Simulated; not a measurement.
Crystal: EuN.

```xyz
2
Lattice="1.2814 0.7398 4.0886 -1.2814 0.7398 4.0886 0.0000 -1.4797 4.0886" Properties=species:S:1:pos:R:3 pbc="T T T"
Eu    0.0000    0.0000    6.1329
N     0.0000    0.0000    0.0000
```

The cell comes from a database or a generator and needn't be the stable form of this composition.

Base run:

| Quantity | Value |
| --- | --- |
| Program | unnamed code |
| Functional | LDA |
| Potentials or basis | all-electron LAPW, scalar-relativistic |
| Cutoff | 398 eV (chosen from the basis error) |
| Basis error allowed | 0.001 eV/atom |
| k mesh | 8 × 8 × 8 |
| Occupations | gaussian, width 0.05 eV |
| Spin | collinear spin, ferromagnetic start |
| Starting moments | [7.0, 0.0] μB |
| Hubbard terms | Eu f U = 4 eV |

Its results: band gap on the k mesh none (metal or under the smearing width); pressure 49.3 GPa; net moment 6.81 μB per cell; site moments Eu +6.82; N -0.18 μB.

Problem. The run is repeated on the same cell with these changes: hubbard terms from Eu f U = 4 eV to Eu f U = 3 eV. What comes out?

Solution. Band gap on the k mesh none (metal or under the smearing width); pressure 47.5 GPa; net moment 6.79 μB per cell; site moments Eu +6.78; N -0.16 μB.

Caveats: the k mesh is thin for a metal, which can move the energy by tens of meV per atom; the magnetic state may not be the lowest; an open f shell can end in a state above the lowest; the pressure on the cell as given is tens of GPa; U is the effective U less J, on atomic orbitals that reach past the spheres; spin-orbit coupling is left out, which moves the levels of the heavy elements; a cell with one magnetic atom can't hold antiferromagnetic order, which such compounds often take.

Run times: of two timed runs behind this (LDA+U single point; inputs of 2 atoms), the shorter took 41 s of wall time and the longer 47 s, on 2 threads of Arm Neoverse V1. Launch command: `dft run input.yaml --threads 2 --pin off --max-ram 6144MiB --backend cpu --events-out ev --progress --plain --runs-dir out`. The hosts were shared, and the program was a development build.
